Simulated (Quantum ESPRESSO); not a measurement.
# Grüneisen parameters and expansion of PbS (Fm-3m)

Wanted: mode Grüneisen parameters of PbS and a free-energy fit over volumes.

Calculated with Quantum ESPRESSO 7.5; DFT PBE, scalar-relativistic, plane waves, GBRV ultrasoft pseudopotentials.

The database entry behind the starting cell differs from later determinations by our own check (about 0.1 % short), so it need not match the best structure at ambient conditions.

### 1. The starting structure

It takes space group Fm-3m (No. 225, cubic). Conventional cell: a = 5.931 Å, b = 5.931 Å, c = 5.931 Å, α = 90.00°, β = 90.00°, γ = 90.00°. Pb has 6 S at 2.97 Å nearest. S has 6 Pb at 2.97 Å nearest. Farther neighbours and most contacts between anions are not listed.

### 2. Probe on a coarse mesh

Before spending time, one coarse run tells the gap and the pressure of the starting cell.

Contents of probe.in:

```
 &control
    calculation='scf',
    prefix='x',
    outdir='./tmp',
    pseudo_dir='./pseudo',
    tprnfor=.true.,
    tstress=.true.,
    verbosity='high',
 /
 &system
    ibrav=0,
    nat=2,
    ntyp=2,
    ecutwfc=40.0,
    ecutrho=240.0,
    occupations='smearing',
    smearing='gaussian',
    degauss=0.01,
 /
 &electrons
    conv_thr=1.0d-07,
    mixing_beta=0.7,
    electron_maxstep=100,
 /
ATOMIC_SPECIES
 Pb    207.2000  Pb.upf
 S      32.0600  S.upf
CELL_PARAMETERS angstrom
     0.000000000    2.965750000    2.965750000
     2.965750000    0.000000000    2.965750000
     2.965750000    2.965750000    0.000000000
ATOMIC_POSITIONS crystal
 Pb     0.000000000   0.000000000   0.000000000
 S      0.500000000   0.500000000   0.500000000
K_POINTS automatic
 6 6 6 0 0 0
```

Launch:

```
> OMP_NUM_THREADS=1 mpirun -n 4 pw.x -nk 4 -in probe.in > probe.out
```

The log of the run:

```text
Program PWSCF v.7.5

     This program is part of the open-source Quantum ESPRESSO suite
     for quantum simulation of materials; please cite
         "P. Giannozzi et al., J. Phys.:Condens. Matter 21 395502 (2009);
         "P. Giannozzi et al., J. Phys.:Condens. Matter 29 465901 (2017);
         "P. Giannozzi et al., J. Chem. Phys. 152 154105 (2020);
     in publications or presentations arising from this work. More details at

     Message from routine setup:
     using ibrav=0 with symmetry is DISCOURAGED, use correct ibrav instead

     G-vector sticks info
     --------------------
     sticks:   dense  smooth     PW     G-vecs:    dense   smooth      PW
     Sum        1039     685    211                22219    12039    2085

     Using Slab Decomposition

     bravais-lattice index     =            0
     lattice parameter (alat)  =       7.9259  a.u.
     unit-cell volume          =     352.0710 (a.u.)^3
     number of atoms/cell      =            2
     number of atomic types    =            2
     number of electrons       =        20.00
     number of Kohn-Sham states=           14
     kinetic-energy cutoff     =      40.0000  Ry
     charge density cutoff     =     240.0000  Ry
     scf convergence threshold =      1.0E-07
     mixing beta               =       0.7000
     number of iterations used =            8  plain     mixing
     Exchange-correlation=  SLA  PW   PBX  PBC
                           (   1   4   3   4   0   0   0)

     celldm(1)=   7.925897  celldm(2)=   0.000000  celldm(3)=   0.000000
     celldm(4)=   0.000000  celldm(5)=   0.000000  celldm(6)=   0.000000

     crystal axes: (cart. coord. in units of alat)
               a(1) = (   0.000000   0.707107   0.707107 )
               a(2) = (   0.707107   0.000000   0.707107 )
               a(3) = (   0.707107   0.707107   0.000000 )

     reciprocal axes: (cart. coord. in units 2 pi/alat)
               b(1) = ( -0.707107  0.707107  0.707107 )
               b(2) = (  0.707107 -0.707107  0.707107 )
               b(3) = (  0.707107  0.707107 -0.707107 )

     PseudoPot. # 1 for Pb read from file:
     ./pseudo/Pb.upf
     Pseudo is Ultrasoft + core correction, Zval = 14.0
     Using radial grid of  899 points,  6 beta functions with:
                l(1) =   0
                l(2) =   0
                l(3) =   1
                l(4) =   1
                l(5) =   2
                l(6) =   2
     Q(r) pseudized with  6 coefficients,  rinner =    1.000   1.000   1.000
                                                       1.000   1.000

     PseudoPot. # 2 for S  read from file:
     ./pseudo/S.upf
     Pseudo is Ultrasoft + core correction, Zval =  6.0
     Using radial grid of  907 points,  6 beta functions with:
                l(1) =   0
                l(2) =   0
                l(3) =   1
                l(4) =   1
                l(5) =   2
                l(6) =   2
     Q(r) pseudized with  8 coefficients,  rinner =    1.300   1.300   1.300
                                                       1.300   1.300

     atomic species   valence    mass     pseudopotential
     Pb               14.00   207.20000     Pb( 1.00)
     S                 6.00    32.06000     S ( 1.00)

     48 Sym. Ops., with inversion, found

                                    s                        frac. trans.

      isym =  1     identity

 cryst.   s( 1) = (     1          0          0      )
                  (     0          1          0      )
                  (     0          0          1      )

 cart.    s( 1) = (  1.0000000 -0.0000000  0.0000000 )
                  ( -0.0000000  1.0000000  0.0000000 )
                  ( -0.0000000  0.0000000  1.0000000 )

      isym =  2     180 deg rotation - cart. axis [0,0,1]

 cryst.   s( 2) = (     0          1         -1      )
                  (     1          0         -1      )
                  (     0          0         -1      )

 cart.    s( 2) = ( -1.0000000  0.0000000  0.0000000 )
                  (  0.0000000 -1.0000000  0.0000000 )
                  (  0.0000000 -0.0000000  1.0000000 )

      isym =  3     180 deg rotation - cart. axis [0,1,0]

 cryst.   s( 3) = (     0         -1          1      )
                  (     0         -1          0      )
                  (     1         -1          0      )

 cart.    s( 3) = ( -1.0000000 -0.0000000 -0.0000000 )
                  (  0.0000000  1.0000000 -0.0000000 )
                  (  0.0000000  0.0000000 -1.0000000 )

      isym =  4     180 deg rotation - cart. axis [1,0,0]

 cryst.   s( 4) = (    -1          0          0      )
                  (    -1          0          1      )
                  (    -1          1          0      )

 cart.    s( 4) = (  1.0000000  0.0000000 -0.0000000 )
                  ( -0.0000000 -1.0000000 -0.0000000 )
                  ( -0.0000000 -0.0000000 -1.0000000 )

      isym =  5     180 deg rotation - cart. axis [1,1,0]

 cryst.   s( 5) = (    -1          0          1      )
[...]
cart.    s( 5) = ( -0.0000000  1.0000000 -0.0000000 )
[...]
isym =  6     180 deg rotation - cart. axis [1,-1,0]

 cryst.   s( 6) = (     0         -1          0      )
[...]
cart.    s( 6) = (  0.0000000 -1.0000000 -0.0000000 )
[...]
isym =  7      90 deg rotation - cart. axis [0,0,-1]

 cryst.   s( 7) = (     0          1          0      )
[...]
cart.    s( 7) = (  0.0000000  1.0000000  0.0000000 )
[...]
isym =  8      90 deg rotation - cart. axis [0,0,1]

 cryst.   s( 8) = (     1          0         -1      )
[...]
cart.    s( 8) = ( -0.0000000 -1.0000000  0.0000000 )
[...]
isym =  9     180 deg rotation - cart. axis [1,0,1]

 cryst.   s( 9) = (    -1          1          0      )
[...]
cart.    s( 9) = (  0.0000000  0.0000000  1.0000000 )
[...]
isym = 10     180 deg rotation - cart. axis [-1,0,1]

 cryst.   s(10) = (     0          0         -1      )
[...]
cart.    s(10) = ( -0.0000000  0.0000000 -1.0000000 )
[...]
isym = 11      90 deg rotation - cart. axis [0,1,0]

 cryst.   s(11) = (     0          0          1      )
[...]
cart.    s(11) = ( -0.0000000 -0.0000000  1.0000000 )
[...]
isym = 12      90 deg rotation - cart. axis [0,-1,0]

 cryst.   s(12) = (     1         -1          0      )
[...]
6.1191   7.5298  10.9765  13.4490  13.4490  14.0354

     occupation numbers
     1.0000   1.0000   1.0000   1.0000   1.0000   1.0000   1.0000   1.0000
     1.0000   1.0000   0.0000   0.0000   0.0000   0.0000

          k = 0.3536 0.1179-0.1179 (  1498 PWs)   bands (ev):

    -8.2309  -8.2039  -8.1874  -8.1714  -8.1573  -4.1626   0.9689   6.0007
     6.0446   7.2042  10.6720  12.3912  12.6853  14.5123

     occupation numbers
     1.0000   1.0000   1.0000   1.0000   1.0000   1.0000   1.0000   1.0000
     1.0000   1.0000   0.0000   0.0000   0.0000   0.0000

          k =-0.2357-0.4714 0.4714 (  1493 PWs)   bands (ev):

    -8.2405  -8.1995  -8.1922  -8.1644  -8.1481  -3.6329   0.0954   5.6688
     6.2753   7.2092  10.4182  11.5592  12.1221  15.9213

     occupation numbers
     1.0000   1.0000   1.0000   1.0000   1.0000   1.0000   1.0000   1.0000
     1.0000   1.0000   0.0000   0.0000   0.0000   0.0000

          k =-0.1179-0.3536 0.3536 (  1509 PWs)   bands (ev):

    -8.2263  -8.2035  -8.1890  -8.1622  -8.1615  -3.7783   0.2471   5.3490
     6.7554   7.9244   9.8406  10.9387  12.5122  16.7476

     occupation numbers
     1.0000   1.0000   1.0000   1.0000   1.0000   1.0000   1.0000   1.0000
     1.0000   1.0000   0.0000   0.0000   0.0000   0.0000

          k = 0.0000-0.2357 0.2357 (  1502 PWs)   bands (ev):

[...]
occupation numbers
[...]
k = 0.4714 0.0000-0.0000 (  1503 PWs)   bands (ev):

[...]
occupation numbers
[...]
k =-0.1179-0.5893 0.5893 (  1501 PWs)   bands (ev):

[...]
occupation numbers
[...]
k =-0.0000-0.4714 0.4714 (  1516 PWs)   bands (ev):

[...]
occupation numbers
[...]
k =-0.7071 0.0000 0.0000 (  1524 PWs)   bands (ev):

    -8.3355  -8.2246  -8.1553  -8.1385  -8.1385  -3.2959   1.4257   3.4337
[...]
occupation numbers
     1.0000   1.0000   1.0000   1.0000   1.0000   1.0000   1.0000   1.0000
[...]
k =-0.2357-0.4714 0.7071 (  1508 PWs)   bands (ev):

    -8.2599  -8.2002  -8.1869  -8.1580  -8.1549  -3.6777   0.6083   4.9843
[...]
occupation numbers
     1.0000   1.0000   1.0000   1.0000   1.0000   1.0000   1.0000   1.0000
     1.0000   1.0000   0.0000   0.0000   0.0000   0.0000

          k =-0.1179-0.3536 0.5893 (  1512 PWs)   bands (ev):

    -8.2707  -8.1926  -8.1779  -8.1770  -8.1456  -3.3819   0.3830   4.6639
     4.9153   7.5978  10.4967  12.7556  13.0837  16.6343

     occupation numbers
     1.0000   1.0000   1.0000   1.0000   1.0000   1.0000   1.0000   1.0000
     1.0000   1.0000   0.0000   0.0000   0.0000   0.0000

          k =-0.7071 0.2357 0.0000 (  1510 PWs)   bands (ev):

    -8.3039  -8.2040  -8.1720  -8.1610  -8.1385  -3.2670   0.8371   3.8002
     4.6593   6.8241  11.7916  12.8846  13.7275  15.4996

     occupation numbers
     1.0000   1.0000   1.0000   1.0000   1.0000   1.0000   1.0000   1.0000
     1.0000   1.0000   0.0000   0.0000   0.0000   0.0000

     the Fermi energy is     8.8106 ev

!    total energy              =    -188.33501634 Ry
     estimated scf accuracy    <       0.00000003 Ry
     smearing contrib. (-TS)   =      -0.00003308 Ry
     internal energy E=F+TS    =    -188.33498326 Ry

     The total energy is F=E-TS. E is the sum of the following terms:
     one-electron contribution =     -36.79128495 Ry
     hartree contribution      =      31.52475254 Ry
     xc contribution           =     -71.83880679 Ry
     ewald contribution        =    -111.22964406 Ry

     convergence has been achieved in   7 iterations

     negative rho (up, down):  1.602E-02 0.000E+00

     Forces acting on atoms (cartesian axes, Ry/au):

     atom    1 type  1   force =     0.00000000    0.00000000   -0.00000000
     atom    2 type  2   force =    -0.00000000   -0.00000000    0.00000000
     The non-local contrib.  to forces
     atom    1 type  1   force =    -0.00000000    0.00000000    0.00000000
     atom    2 type  2   force =    -0.00000000    0.00000000   -0.00000000
     The ionic contribution  to forces
     atom    1 type  1   force =     0.00000000    0.00000000    0.00000000
     atom    2 type  2   force =     0.00000000   -0.00000000    0.00000000
     The local contribution  to forces
     atom    1 type  1   force =     0.00000000   -0.00000000   -0.00000000
     atom    2 type  2   force =    -0.00000000   -0.00000000   -0.00000000
     The core correction contribution to forces
     atom    1 type  1   force =    -0.00000000   -0.00000000   -0.00000000
     atom    2 type  2   force =    -0.00000000    0.00000000   -0.00000000
     The Hubbard contrib.    to forces
     atom    1 type  1   force =     0.00000000    0.00000000    0.00000000
     atom    2 type  2   force =     0.00000000    0.00000000    0.00000000
     The SCF correction term to forces
     atom    1 type  1   force =    -0.00000000   -0.00000000    0.00000000
     atom    2 type  2   force =    -0.00000000    0.00000000   -0.00000000

     Total force =     0.000000     Total SCF correction =     0.000000

     Computing stress (Cartesian axis) and pressure

     negative rho (up, down):  1.602E-02 0.000E+00
          total   stress  (Ry/bohr**3)                   (kbar)     P=       21.08
   0.00014330   0.00000000   0.00000000           21.08        0.00        0.00
   0.00000000   0.00014330   0.00000000            0.00       21.08        0.00
   0.00000000   0.00000000   0.00014330            0.00        0.00       21.08

     kinetic stress (kbar)   9316.24      0.00     -0.00
                                0.00   9316.24     -0.00
                               -0.00     -0.00   9316.24

     local   stress (kbar)    610.63     -0.00     -0.00
                               -0.00    610.63      0.00
                               -0.00      0.00    610.63

     nonloc. stress (kbar)   5722.50     -0.00     -0.00
                               -0.00   5722.50     -0.00
                               -0.00     -0.00   5722.50

     hartree stress (kbar)   4390.64      0.00      0.00
                                0.00   4390.64     -0.00
                                0.00     -0.00   4390.64

     exc-cor stress (kbar)  17178.05      0.00     -0.00
                                0.00  17178.05     -0.00
                               -0.00     -0.00  17178.05

     corecor stress (kbar) -21705.36     -0.00     -0.00
                               -0.00 -21705.36     -0.00
                               -0.00     -0.00 -21705.36

     ewald   stress (kbar) -15491.62      0.00      0.00
                                0.00 -15491.62      0.00
                                0.00      0.00 -15491.62

     hubbard stress (kbar)      0.00      0.00      0.00
                                0.00      0.00      0.00
                                0.00      0.00      0.00

     DFT-D   stress (kbar)      0.00      0.00      0.00
[...]
XDM     stress (kbar)      0.00      0.00      0.00
[...]
dft-nl  stress (kbar)      0.00      0.00      0.00
                                0.00      0.00      0.00
                                0.00      0.00      0.00

     TS-vdW  stress (kbar)      0.00      0.00      0.00
                                0.00      0.00      0.00
                                0.00      0.00      0.00

     MDB     stress (kbar)      0.00      0.00      0.00
                                0.00      0.00      0.00
                                0.00      0.00      0.00

     3D-RISM stress (kbar)      0.00      0.00      0.00
                                0.00      0.00      0.00
                                0.00      0.00      0.00

     Writing all to output data dir ./tmp/x.save/ :
     XML data file, charge density, pseudopotentials, collected wavefunctions

   JOB DONE.
```

The job ended after 2.8 s (4 MPI ranks of Arm Neoverse V1, shared host).

Numbers from this step:

| Item | Value |
| --- | --- |
| volume per atom | 26.09 Å³ |
| pressure | 2.108 GPa |
| gap on the k-mesh | 0.3694 eV |

The start is under 2.1 GPa at this level and looks like an insulator or semiconductor on this mesh.

[end of part 1 of 8]

[Logs are printed without paths, hosts, clocks, repeated set-up lines and the standing remarks that a program may print on its own settings, such as how far it seeks lower states.]

[Hosts, paths, dates, database ids (printed as entryN), source tags and the programs' standing remarks are cut or masked in the printed files.]

[A step with changed settings may run another functional than the one named; its input shows which.]

[Of the runs on displaced cells, only some may be shown.]
